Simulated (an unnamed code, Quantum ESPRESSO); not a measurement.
# 1T-MgI2, 1 layer: response to a perpendicular field, part 3 of 5

How does 1T-MgI2, 1 layer respond to a gate-like field without added charge?

Quantum ESPRESSO 7.5; plane-wave DFT, LDA, GBRV ultrasoft pseudopotentials; geometry and cross-check by the unnamed code with PAW datasets.

So far. Step 3 (SCF with pw.x: no field): The run needed 10 iterations to bring the estimated error under 1e-09 Ry; the largest force on any atom, held or free, is 0.30 eV/Å. Step 4 (Potential by pp.x): The vacuum is flat to 0.1 meV/Å, so its level is well defined. Inside the slab the curve depends on the local part of the pseudopotentials; only the vacuum level has a meaning of its own.

### 5. Bands along a path: no field

A bands run reads the converged density and follows the path given under K_POINTS.

f0.bands.in reads:

```
&control
  prefix = 'f0.bands'
  outdir = './out'
  pseudo_dir = './pseudo'
  calculation = 'bands'
  tefield = .true.
  dipfield = .true.
/
&system
  ibrav = 0
  nat = 3
  ntyp = 2
  ecutwfc = 40
  ecutrho = 200
  occupations = 'smearing'
  smearing = 'fd'
  degauss = 0.004
  edir = 3
  emaxpos = 0.97
  eopreg = 0.04
  eamp = 0.0
  nbnd = 18
/
&electrons
  conv_thr = 1e-07
  mixing_beta = 0.4
  electron_maxstep = 120
  mixing_mode = 'local-TF'
/
ATOMIC_SPECIES
  I   126.9045  i_lda_v1.uspp.F.UPF
  Mg  24.3050  mg_lda_v1.4.uspp.F.UPF
CELL_PARAMETERS angstrom
  4.20328043370624 0.00000000000000 0.00000000000000
  -2.10164021685312 3.64014763481968 -0.00000000000000
  0.00000000000000 -0.00000000000000 19.59210358590000
ATOMIC_POSITIONS crystal
  I   0.666666666667 0.333333333333 0.414564749467
  Mg  0.000000000000 -0.000000000000 0.500000246850
  I   0.333333333333 0.666666666667 0.585435003683
K_POINTS crystal_b
4
  0.0000000000 0.0000000000 0.0000000000 14
  0.5000000000 0.0000000000 0.0000000000 14
  0.3333333333 0.3333333333 0.0000000000 14
  0.0000000000 0.0000000000 0.0000000000 1
```

Command:

```sh
$ cp -r out/f0.save out/f0.bands.save
$ cp out/f0.xml out/f0.bands.xml
$ OMP_NUM_THREADS=1 mpirun -n 4 pw.x -nk 4 -in f0.bands.in > f0.bands.out
```

The program printed:

```text
[banner, memory and clock lines left out]
Program PWSCF v.7.5 starts

          URL

     Presently no symmetry can be used with electric field

     Atomic positions and unit cell read from directory:
     ./out/f0.bands.save/

     G-vector sticks info

     bravais-lattice index     =            0
     lattice parameter (alat)  =       7.9430  a.u.
     unit-cell volume          =    2022.9495 (a.u.)^3
     number of atoms/cell      =            3
     number of atomic types    =            2
     number of electrons       =        24.00
     number of Kohn-Sham states=           18
     kinetic-energy cutoff     =      40.0000  Ry
     charge density cutoff     =     200.0000  Ry
     Exchange-correlation=  SLA  PZ   NOGX NOGC
                           (   1   1   0   0   0   0   0)

     celldm(1)=   7.943049  celldm(2)=   0.000000  celldm(3)=   0.000000
     celldm(4)=   0.000000  celldm(5)=   0.000000  celldm(6)=   0.000000

     crystal axes: (cart. coord. in units of alat)
               a(1) = (   1.000000   0.000000   0.000000 )
               a(2) = (  -0.500000   0.866025  -0.000000 )
               a(3) = (   0.000000  -0.000000   4.661146 )

     reciprocal axes: (cart. coord. in units 2 pi/alat)
               b(1) = (  1.000000  0.577350  0.000000 )
               b(2) = ( -0.000000  1.154701  0.000000 )
               b(3) = ( -0.000000  0.000000  0.214540 )

     PseudoPot. # 1 for I  read from file:
     ./pseudo/i_lda_v1.uspp.F.UPF
     Pseudo is Ultrasoft + core correction, Zval =  7.0
     Generated by new atomic code, or converted to UPF format
     Using radial grid of  893 points,  6 beta functions with:
                l(1) =   0
                l(2) =   0
                l(3) =   1
                l(4) =   1
                l(5) =   2
                l(6) =   2
     Q(r) pseudized with  8 coefficients,  rinner =    1.500   1.500   1.500
                                                       1.500   1.500

     PseudoPot. # 2 for Mg read from file:
     ./pseudo/mg_lda_v1.4.uspp.F.UPF
     Pseudo is Ultrasoft, Zval = 10.0
     Generated by new atomic code, or converted to UPF format
     Using radial grid of  821 points,  7 beta functions with:
                l(1) =   0
                l(2) =   0
                l(3) =   0
                l(4) =   1
                l(5) =   1
                l(6) =   2
                l(7) =   2
     Q(r) pseudized with  8 coefficients,  rinner =    1.200   1.200   1.200
                                                       1.200   1.200

     atomic species   valence    mass     pseudopotential
     I                 7.00   126.90450     I ( 1.00)
     Mg               10.00    24.30500     Mg( 1.00)

     No symmetry found

   Cartesian axes

     site n.     atom                  positions (alat units)
         1        I      tau(   1) = (   0.5000000   0.2886751   1.9323468  )
         2        Mg     tau(   2) = (   0.0000000   0.0000000   2.3305741  )
         3        I      tau(   3) = (  -0.0000000   0.5773503   2.7287980  )

     number of k points=    43  Fermi-Dirac smearing, width (Ry)=  0.0040
                       cart. coord. in units 2pi/alat
        k(    1) = (   0.0000000   0.0000000   0.0000000), wk =   0.0465116
        k(    2) = (   0.0357143   0.0206197   0.0000000), wk =   0.0465116
        k(    3) = (   0.0714286   0.0412393   0.0000000), wk =   0.0465116
        k(    4) = (   0.1071429   0.0618590   0.0000000), wk =   0.0465116
        k(    5) = (   0.1428571   0.0824786   0.0000000), wk =   0.0465116
        k(    6) = (   0.1785714   0.1030983   0.0000000), wk =   0.0465116
        k(    7) = (   0.2142857   0.1237179   0.0000000), wk =   0.0465116
        k(    8) = (   0.2500000   0.1443376   0.0000000), wk =   0.0465116
        k(    9) = (   0.2857143   0.1649572   0.0000000), wk =   0.0465116
        k(   10) = (   0.3214286   0.1855769   0.0000000), wk =   0.0465116
        k(   11) = (   0.3571429   0.2061965   0.0000000), wk =   0.0465116
        k(   12) = (   0.3928571   0.2268162   0.0000000), wk =   0.0465116
        k(   13) = (   0.4285714   0.2474358   0.0000000), wk =   0.0465116
        k(   14) = (   0.4642857   0.2680555   0.0000000), wk =   0.0465116
        k(   15) = (   0.5000000   0.2886751   0.0000000), wk =   0.0465116
        k(   16) = (   0.4880952   0.3092948   0.0000000), wk =   0.0465116
        k(   17) = (   0.4761905   0.3299144   0.0000000), wk =   0.0465116
        k(   18) = (   0.4642857   0.3505341   0.0000000), wk =   0.0465116
        k(   19) = (   0.4523810   0.3711537   0.0000000), wk =   0.0465116
        k(   20) = (   0.4404762   0.3917734   0.0000000), wk =   0.0465116
        k(   21) = (   0.4285714   0.4123930   0.0000000), wk =   0.0465116
        k(   22) = (   0.4166667   0.4330127   0.0000000), wk =   0.0465116
        k(   23) = (   0.4047619   0.4536324   0.0000000), wk =   0.0465116
        k(   24) = (   0.3928571   0.4742520   0.0000000), wk =   0.0465116
        k(   25) = (   0.3809524   0.4948717   0.0000000), wk =   0.0465116
        k(   26) = (   0.3690476   0.5154913   0.0000000), wk =   0.0465116
        k(   27) = (   0.3571429   0.5361110   0.0000000), wk =   0.0465116
        k(   28) = (   0.3452381   0.5567306   0.0000000), wk =   0.0465116
        k(   29) = (   0.3333333   0.5773503   0.0000000), wk =   0.0465116
        k(   30) = (   0.3095238   0.5361110   0.0000000), wk =   0.0465116
        k(   31) = (   0.2857143   0.4948717   0.0000000), wk =   0.0465116
        k(   32) = (   0.2619048   0.4536324   0.0000000), wk =   0.0465116
        k(   33) = (   0.2380952   0.4123930   0.0000000), wk =   0.0465116
        k(   34) = (   0.2142857   0.3711537   0.0000000), wk =   0.0465116
        k(   35) = (   0.1904762   0.3299144   0.0000000), wk =   0.0465116
        k(   36) = (   0.1666667   0.2886751   0.0000000), wk =   0.0465116
        k(   37) = (   0.1428571   0.2474358   0.0000000), wk =   0.0465116
        k(   38) = (   0.1190476   0.2061965   0.0000000), wk =   0.0465116
        k(   39) = (   0.0952381   0.1649572   0.0000000), wk =   0.0465116
        k(   40) = (   0.0714286   0.1237179   0.0000000), wk =   0.0465116
        k(   41) = (   0.0476190   0.0824786   0.0000000), wk =   0.0465116
        k(   42) = (   0.0238095   0.0412393   0.0000000), wk =   0.0465116
        k(   43) = (   0.0000000   0.0000000   0.0000000), wk =   0.0465116

     Dense  grid:    96473 G-vectors     FFT dimensions: (  36,  36, 180)

     Smooth grid:    69005 G-vectors     FFT dimensions: (  32,  32, 150)

     Check: negative core charge=   -0.000002

     The potential is recalculated from file :
[...]
3.6082   3.9477

          k = 0.3214 0.1856 0.0000 (  8642 PWs)   bands (ev):

   -77.8450 -45.2705 -45.2701 -45.2696 -14.8603 -14.5529  -6.3715  -5.7576
    -4.8225  -4.3573  -3.9099  -3.7041   0.5618   1.9790   2.6109   3.5360
     3.6188   3.9721

          k = 0.3571 0.2062 0.0000 (  8636 PWs)   bands (ev):

   -77.8450 -45.2706 -45.2701 -45.2696 -14.7965 -14.5311  -6.5015  -5.9034
    -4.8312  -4.4242  -3.9376  -3.7482   0.4002   1.9546   2.5187   3.4362
     3.8577   3.9744

          k = 0.3929 0.2268 0.0000 (  8638 PWs)   bands (ev):

   -77.8450 -45.2707 -45.2701 -45.2696 -14.7385 -14.5160  -6.6286  -6.0191
    -4.8015  -4.4781  -3.9727  -3.7850   0.2653   1.9358   2.4254   3.3336
     3.9656   4.1316

          k = 0.4286 0.2474 0.0000 (  8668 PWs)   bands (ev):

   -77.8450 -45.2707 -45.2701 -45.2696 -14.6905 -14.5081  -6.7312  -6.1051
    -4.7556  -4.5175  -4.0103  -3.8125   0.1644   1.9280   2.3451   3.2470
     3.9540   4.4347

          k = 0.4643 0.2681 0.0000 (  8672 PWs)   bands (ev):

   -77.8450 -45.2708 -45.2702 -45.2696 -14.6574 -14.5060  -6.7968  -6.1585
    -4.7153  -4.5415  -4.0410  -3.8296   0.1019   1.9285   2.2897   3.1896
     3.9451   4.7588

          k = 0.5000 0.2887 0.0000 (  8678 PWs)   bands (ev):

   -77.8450 -45.2708 -45.2702 -45.2696 -14.6453 -14.5061  -6.8192  -6.1767
    -4.6991  -4.5495  -4.0531  -3.8353   0.0808   1.9301   2.2696   3.1696
     3.9418   5.0467

          k = 0.4881 0.3093 0.0000 (  8670 PWs)   bands (ev):

   -77.8450 -45.2708 -45.2702 -45.2696 -14.6444 -14.5058  -6.8162  -6.1735
    -4.6996  -4.5692  -4.0484  -3.8464   0.0978   1.9518   2.2799   3.1742
     3.9131   5.0597

          k = 0.4762 0.3299 0.0000 (  8674 PWs)   bands (ev):

   -77.8450 -45.2708 -45.2702 -45.2696 -14.6415 -14.5049  -6.8070  -6.1641
    -4.7014  -4.6248  -4.0364  -3.8786   0.1471   2.0157   2.3114   3.1885
     3.8348   5.0917

          k = 0.4643 0.3505 0.0000 (  8666 PWs)   bands (ev):

   -77.8450 -45.2708 -45.2702 -45.2696 -14.6368 -14.5035  -6.7918  -6.1483
    -4.7087  -4.7059  -4.0221  -3.9281   0.2237   2.1177   2.3653   3.2132
     3.7245   5.1298

          k = 0.4524 0.3712 0.0000 (  8656 PWs)   bands (ev):

   -77.8450 -45.2708 -45.2702 -45.2696 -14.6303 -14.5017  -6.7709  -6.1266
    -4.8129  -4.7151  -4.0089  -3.9893   0.3200   2.2514   2.4437   3.2503
     3.5991   5.1656

          k = 0.4405 0.3918 0.0000 (  8654 PWs)   bands (ev):

   -77.8450 -45.2707 -45.2702 -45.2696 -14.6223 -14.4997  -6.7446  -6.0989
    -4.9307  -4.7326  -4.0546  -3.9989   0.4271   2.4070   2.5485   3.3036
     3.4721   5.1960

          k = 0.4286 0.4124 0.0000 (  8652 PWs)   bands (ev):

   -77.8450 -45.2707 -45.2703 -45.2696 -14.6128 -14.4978  -6.7133  -6.0656
    -5.0562  -4.7627  -4.1151  -3.9930   0.5353   2.5712   2.6805   3.3548
     3.3797   5.2186

          k = 0.4167 0.4330 0.0000 (  8656 PWs)   bands (ev):

   -77.8450 -45.2707 -45.2703 -45.2696 -14.6021 -14.4961  -6.6777  -6.0272
    -5.1842  -4.8092  -4.1629  -3.9913   0.6358   2.7263   2.8340   3.2616
     3.4883   5.2294

          k = 0.4048 0.4536 0.0000 (  8676 PWs)   bands (ev):

   -77.8450 -45.2707 -45.2703 -45.2696 -14.5905 -14.4949  -6.6389  -5.9844
    -5.3100  -4.8726  -4.1932  -3.9941   0.7222   2.8551   2.9688   3.2375
     3.6379   5.2221

          k = 0.3929 0.4743 0.0000 (  8672 PWs)   bands (ev):

   -77.8449 -45.2707 -45.2704 -45.2696 -14.5781 -14.4946  -6.5983  -5.9381
    -5.4292  -4.9493  -4.2056  -4.0015   0.7905   2.9490   2.9931   3.3750
     3.8267   5.1894

          k = 0.3810 0.4949 0.0000 (  8682 PWs)   bands (ev):

   -77.8449 -45.2706 -45.2704 -45.2696 -14.5655 -14.4955  -6.5579  -5.8899
    -5.5373  -5.0323  -4.2031  -4.0135   0.8397   2.9681   3.0097   3.6084
     4.0403   5.0774

          k = 0.3690 0.5155 0.0000 (  8676 PWs)   bands (ev):

   -77.8449 -45.2706 -45.2704 -45.2696 -14.5527 -14.4979  -6.5206  -5.8425
    -5.6293  -5.1134  -4.1893  -4.0303   0.8716   2.9509   3.0423   3.8701
     4.2571   4.9724

          k = 0.3571 0.5361 0.0000 (  8688 PWs)   bands (ev):

   -77.8449 -45.2706 -45.2705 -45.2696 -14.5403 -14.5022  -6.4903  -5.8004
    -5.6999  -5.1834  -4.1674  -4.0519   0.8892   2.9514   3.0504   4.1291
     4.4487   4.9016

          k = 0.3452 0.5567 0.0000 (  8696 PWs)   bands (ev):

   -77.8449 -45.2706 -45.2705 -45.2696 -14.5284 -14.5087  -6.4708  -5.7702
    -5.7441  -5.2321  -4.1399  -4.0781   0.8968   2.9699   3.0367   4.3402
     4.5740   4.8666

          k = 0.3333 0.5774 0.0000 (  8694 PWs)   bands (ev):

   -77.8449 -45.2705 -45.2705 -45.2696 -14.5176 -14.5176  -6.4644  -5.7591
    -5.7591  -5.2496  -4.1087  -4.1087   0.8984   3.0040   3.0040   4.4217
     4.6092   4.8659

          k = 0.3095 0.5361 0.0000 (  8678 PWs)   bands (ev):

   -77.8449 -45.2706 -45.2705 -45.2696 -14.5438 -14.5001  -6.4817  -5.7919
    -5.7095  -5.1865  -4.1804  -4.0406   0.8982   2.8992   3.1048   4.2709
     4.5141   4.7388

          k = 0.2857 0.4949 0.0000 (  8650 PWs)   bands (ev):

   -77.8449 -45.2706 -45.2704 -45.2696 -14.5821 -14.4901  -6.5040  -5.8429
    -5.5922  -5.0408  -4.2589  -3.9721   0.9089   2.7750   3.2180   4.0663
     4.2978   4.5864

          k = 0.2619 0.4536 0.0000 (  8660 PWs)   bands (ev):

   -77.8450 -45.2706 -45.2703 -45.2696 -14.6327 -14.4891  -6.4996  -5.8626
    -5.4500  -4.8590  -4.3298  -3.9097   0.9385   2.6643   3.2934   3.9006
     4.0772   4.3425

          k = 0.2381 0.4124 0.0000 (  8656 PWs)   bands (ev):

   -77.8450 -45.2706 -45.2703 -45.2696 -14.6943 -14.4980  -6.4585  -5.8318
    -5.3136  -4.6617  -4.3713  -3.8580   0.9859   2.5862   3.2735   3.7811
     3.8870   4.0653

          k = 0.2143 0.3712 0.0000 (  8666 PWs)   bands (ev):

   -77.8450 -45.2706 -45.2702 -45.2696 -14.7649 -14.5164  -6.3862  -5.7446
    -5.2029  -4.4606  -4.3596  -3.8196   1.0464   2.5480   3.1298   3.6939
     3.7349   3.8394

          k = 0.1905 0.3299 0.0000 (  8666 PWs)   bands (ev):

   -77.8450 -45.2705 -45.2702 -45.2696 -14.8411 -14.5429  -6.3010  -5.6011
    -5.1126  -4.2867  -4.2653  -3.7942   1.1145   2.5475   2.9047   3.4356
     3.7473   3.7777

          k = 0.1667 0.2887 0.0000 (  8658 PWs)   bands (ev):

   -77.8450 -45.2704 -45.2701 -45.2696 -14.9195 -14.5756  -6.2294  -5.4055
    -5.0049  -4.1713  -4.0871  -3.7767   1.1824   2.5726   2.6628   3.1694
     3.7349   3.7570

          k = 0.1429 0.2474 0.0000 (  8638 PWs)   bands (ev):

   -77.8450 -45.2703 -45.2701 -45.2697 -14.9962 -14.6116  -6.1939  -5.1654
    -4.8409  -4.0406  -3.9469  -3.7499   1.2301   2.4533   2.5837   2.9352
     3.5441   3.7663

          k = 0.1190 0.2062 0.0000 (  8610 PWs)   bands (ev):

   -77.8450 -45.2702 -45.2700 -45.2697 -15.0677 -14.6481  -6.1966  -4.8926
    -4.6114  -3.9145  -3.8807  -3.6791   1.2115   2.3327   2.4566   2.8308
     3.3379   3.8074

          k = 0.0952 0.1650 0.0000 (  8604 PWs)   bands (ev):

   -77.8450 -45.2702 -45.2700 -45.2697 -15.1307 -14.6824  -6.2234  -4.6048
    -4.3364  -3.8677  -3.8027  -3.5831   1.0806   2.1858   2.3473   2.8306
     3.1660   3.6727

          k = 0.0714 0.1237 0.0000 (  8586 PWs)   bands (ev):

   -77.8450 -45.2701 -45.2700 -45.2697 -15.1826 -14.7118  -6.2584  -4.3296
    -4.0535  -3.8615  -3.7053  -3.5017   0.8604   1.8758   2.4665   2.8279
     3.0462   3.4797

          k = 0.0476 0.0825 0.0000 (  8556 PWs)   bands (ev):

   -77.8450 -45.2700 -45.2700 -45.2697 -15.2211 -14.7344  -6.2901  -4.1176
    -3.8266  -3.8245  -3.6032  -3.4480   0.6206   1.5858   2.5942   2.8110
     3.0174   3.3217

          k = 0.0238 0.0412 0.0000 (  8530 PWs)   bands (ev):

   -77.8450 -45.2700 -45.2700 -45.2697 -15.2448 -14.7486  -6.3116  -4.0245
    -3.7400  -3.7151  -3.4800  -3.4246   0.4340   1.3764   2.6424   2.7937
     3.1088   3.2250

          k = 0.0000 0.0000 0.0000 (  8505 PWs)   bands (ev):

   -77.8450 -45.2700 -45.2700 -45.2697 -15.2529 -14.7534  -6.3191  -4.0064
    -3.6890  -3.6890  -3.4213  -3.4213   0.3629   1.2995   2.6461   2.7866
     3.1930   3.1930

     XML data file, pseudopotentials, collected wavefunctions

[key lines of the parts left out:]
Dipole field          0.0000 Ry au,
```

This step gave:

* conduction bottom, on the run's zero: 0.08081 eV

Band numbers count within the set of bands kept for display. Electronic bands along the path, in eV, zero at the highest filled level of the SCF mesh; v1 is the highest filled band, c1 the lowest empty one:

```csv
point,v4,v3,v2,v1,c1,c2,c3,c4
Γ,-0.27,-0.27,0.00,0.00,3.78,4.72,6.07,6.21
halfway,-1.21,-0.77,-0.46,-0.18,4.33,5.41,6.16,6.65
M,-1.28,-1.13,-0.63,-0.41,3.50,5.35,5.69,6.59
halfway,-1.76,-1.39,-0.74,-0.57,4.06,6.15,6.26,6.68
K,-2.34,-1.83,-0.69,-0.69,4.32,6.43,6.43,7.84
halfway,-1.58,-0.75,-0.67,-0.36,4.60,5.99,6.08,6.59
Γ,-0.27,-0.27,0.00,0.00,3.78,4.72,6.07,6.21
```

Along this path the valence top lies at Γ and the conduction bottom at M.

### 6. SCF with pw.x: field 0.1 V/Å

eamp is the field in Hartree atomic units (1 a.u. = 51.42 V/Å). With dipfield on, it is the field in the vacuum beside an isolated sheet. The run starts from the density of the one before.

f1.in reads:

```
&control
  prefix = 'f1'
  outdir = './out'
  pseudo_dir = './pseudo'
  calculation = 'scf'
  tprnfor = .true.
  tefield = .true.
  dipfield = .true.
/
&system
  ibrav = 0
  nat = 3
  ntyp = 2
  ecutwfc = 40
  ecutrho = 200
  occupations = 'smearing'
  smearing = 'fd'
  degauss = 0.004
  edir = 3
  emaxpos = 0.97
  eopreg = 0.04
  eamp = 0.00194469
/
&electrons
  conv_thr = 1e-09
  mixing_beta = 0.4
  electron_maxstep = 120
  mixing_mode = 'plain'
  startingpot = 'file'
/
ATOMIC_SPECIES
  I   126.9045  i_lda_v1.uspp.F.UPF
  Mg  24.3050  mg_lda_v1.4.uspp.F.UPF
CELL_PARAMETERS angstrom
  4.20328043370624 0.00000000000000 0.00000000000000
  -2.10164021685312 3.64014763481968 -0.00000000000000
  0.00000000000000 -0.00000000000000 19.59210358590000
ATOMIC_POSITIONS crystal
  I   0.666666666667 0.333333333333 0.414564749467
  Mg  0.000000000000 -0.000000000000 0.500000246850
  I   0.333333333333 0.666666666667 0.585435003683
K_POINTS automatic
  6 6 1 0 0 0
```

Command:

```sh
$ cp -r out/f0.save out/f1.save
$ OMP_NUM_THREADS=1 mpirun -n 4 pw.x -nk 2 -in f1.in > f1.out
```

The program printed:

```text
[banner, memory and clock lines left out]
Program PWSCF v.7.5 starts
[...]
number of electrons       =        24.00
     number of Kohn-Sham states=           16
     kinetic-energy cutoff     =      40.0000  Ry
     charge density cutoff     =     200.0000  Ry
[...]
number of k points=    20  Fermi-Dirac smearing, width (Ry)=  0.0040
[...]
Dense  grid:    96473 G-vectors     FFT dimensions: (  36,  36, 180)
[...]
The initial density is read from file :
[...]
negative rho (up, down):  9.098E-05 0.000E+00
[...]
Starting wfcs are   13 randomized atomic wfcs +    3 random wfcs
[...]
negative rho (up, down):  9.067E-05 0.000E+00
[...]
estimated scf accuracy    <       0.00294866 Ry
[...]
negative rho (up, down):  9.070E-05 0.000E+00
[...]
estimated scf accuracy    <       0.00284364 Ry
[...]
negative rho (up, down):  9.087E-05 0.000E+00
[...]
estimated scf accuracy    <       0.00000241 Ry
[...]
negative rho (up, down):  9.087E-05 0.000E+00
[...]
estimated scf accuracy    <       0.00000133 Ry
[...]
negative rho (up, down):  9.092E-05 0.000E+00
[...]
estimated scf accuracy    <       0.00000004 Ry
[...]
negative rho (up, down):  9.093E-05 0.000E+00
[...]
estimated scf accuracy    <       0.00000003 Ry
[...]
negative rho (up, down):  9.093E-05 0.000E+00
[...]
Computed dipole along edir(3) :
        Dipole                0.0830 Ry au,          0.2109 Debye
        Dipole field          0.0005 Ry au,
        E field amplitude [Ha a.u.]:  1.9447E-03
        Potential amp.        0.1016 Ry
        Total length         35.5428 bohr
[...]
the Fermi energy is    -1.5413 ev
!    total energy              =    -254.67314950 Ry
     estimated scf accuracy    <          7.4E-10 Ry
     smearing contrib. (-TS)   =      -0.00000000 Ry
     internal energy E=F+TS    =    -254.67314950 Ry
[...]
one-electron contribution =    -575.02880028 Ry
     hartree contribution      =     285.61572529 Ry
     xc contribution           =    -111.32836294 Ry
     ewald contribution        =     146.06856833 Ry
     electric field correction =      -0.00027990 Ry
     convergence has been achieved in   7 iterations
     negative rho (up, down):  9.093E-05 0.000E+00
[...]
Total force =     0.016868     Total SCF correction =     0.000050
[...]
```

Numbers from this step:

- free energy: -3465.0047 eV
- Fermi energy: -1.541 eV
- dipole along the normal: 0.04391 e·Å
- valence top, on the run's zero: -3.405 eV
- conduction bottom, on the run's zero: 0.09446 eV
- gap by band count: 3.499 eV

The dipole goes from 0.0000 to 0.0439 e Å, 0.4391 e Å per V/Å.

### 7. Potential by pp.x

f1.pot.in reads:

```
&inputpp
  prefix = 'f1'
  outdir = './out'
  filplot = 'f1.pot.dat'
  plot_num = 11
/
```

Command:

```sh
$ OMP_NUM_THREADS=1 mpirun -n 4 pp.x -in f1.pot.in > f1.pot.out
```

This step gave:

| Property | Result |
| --- | --- |
| slope of the potential above | 0.1000 eV/Å |
| upper vacuum line continued to the top atoms, over the valence top | 6.588 eV |
| slope of the potential below | 0.09997 eV/Å |
| lower vacuum line continued to the bottom atoms, over the valence top | 6.773 eV |

The slope in the vacuum is 0.100 eV/Å for an applied 0.10 V/Å, as it should be.

[end of part 3 of 5]

[Logs are printed without paths, hosts, clocks, repeated set-up lines and the standing remarks that a program may print on its own settings, such as how far it seeks lower states.]

[Hosts, paths, dates, database ids (printed as entryN), source tags and the programs' standing remarks are cut or masked in the printed files.]

[Maps of the electrostatic potential energy from the unnamed code leave out the sawtooth potential of an applied field or a dipole correction, so their vacuum need not be flat; planar profiles and work functions include it.]
